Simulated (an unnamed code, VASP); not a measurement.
Fe: VASP beside the unnamed code

```
CELL_PARAMETERS angstrom
3.59354 0.00000 0.00000
-1.79677 3.11209 0.00000
0.00000 0.00000 4.80905
ATOMIC_POSITIONS crystal
Fe 0.33333 0.66667 0.46405
Fe 0.66667 0.33333 0.96405
Fe 0.66667 0.33333 0.53595
Fe 0.33333 0.66667 0.03595
```

Alike in both runs: functional PBEsol; k mesh 6 × 6 × 4; occupations gaussian, width 0.1 eV; no spin polarisation.

The unnamed code relaxed the structure, and its values are those at the end. VASP's run is a single point on that final structure, the one shown.

|  | VASP | unnamed code |
| --- | --- | --- |
| version | VASP 6.6.1 | unnamed code |
| potentials or method | VASP PAW PBE potentials, release 64 (Fe) | scalar-relativistic, plane waves, PAW |
| plane-wave cutoff (eV) | 520 | 420 |
| valence electrons in the cell | 32 | 64 |

|  | VASP | unnamed code | unnamed code less VASP |
| --- | --- | --- | --- |
| gap on the k mesh at the Fermi level (eV) | none | none | - |
| pressure (GPa) | -1.8 | -0.3 | +1.49 |
| rms of the force components (eV/Å) | 0.022 | 0.004 | -0.0182 |

A gap of «none» marks a metal or a gap that the smearing closes. With one functional, cell and mesh, what is left measures potentials, basis and numerics. The two sets of potentials don't hold the same shells in valence.

Caveats: the PAW data sets were made with another functional, which shifts forces and pressure a little (VASP); the run has no spin polarisation. Spin polarisation is off, so any magnetic state and its effect on volume and gap are missing.
